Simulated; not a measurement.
Relaxed sheet of HC (a trial structure of the chair type):

```
C H
1.0
     2.53258    0.00000    0.00000
    -1.26629    2.19327    0.00000
     0.00000    0.00000   32.00000
C H
2 2
Direct
  0.33333 0.66667 0.50716
  0.66667 0.33333 0.49284
  0.33333 0.66667 0.54182
  0.66667 0.33333 0.45818
```

These are results of DFT PBE+D3(BJ), scalar-relativistic, plane waves, PAW, not measurements. Cutoff 420 eV; k points 12×12×1 on the computed 4-atom cell (Γ-centred); Gaussian smearing, width 0.02 eV; no spin polarisation. No periodic images along c.

Atoms relax at each strain; stress is positive in compression. Unstrained: gap 3.43 eV, thickness 2.676 Å.

Question: How does it respond to biaxial strain of -4, -2, +2, +4, +7 %?

Answer:
```json
{"strain (%)": "-4", "ΔE (meV/cell)": "165.8", "σxx (N/m)": "13.06", "σyy (N/m)": "13.06", "gap": "2.73 eV", "thickness (Å)": "2.690"}
{"strain (%)": "-2", "ΔE (meV/cell)": "39.5", "σxx (N/m)": "5.95", "σyy (N/m)": "5.95", "gap": "3.11 eV", "thickness (Å)": "2.683"}
{"strain (%)": "+2", "ΔE (meV/cell)": "35.5", "σxx (N/m)": "-4.91", "σyy (N/m)": "-4.91", "gap": "3.72 eV", "thickness (Å)": "2.670"}
{"strain (%)": "+4", "ΔE (meV/cell)": "135.5", "σxx (N/m)": "-8.94", "σyy (N/m)": "-8.94", "gap": "3.95 eV", "thickness (Å)": "2.665"}
{"strain (%)": "+7", "ΔE (meV/cell)": "385.6", "σxx (N/m)": "-13.57", "σyy (N/m)": "-13.57", "gap": "4.23 eV", "thickness (Å)": "2.659"}
```

Wall-clock times with 4 atoms in the input, where recorded: PBE+D3(BJ) relaxation (5 runs), 4 to 5.4 s each; PBE+D3(BJ) cell relaxation, 5.5 s. They ran on one thread (processor not recorded). This isn't a like-for-like benchmark. The program was a development build.
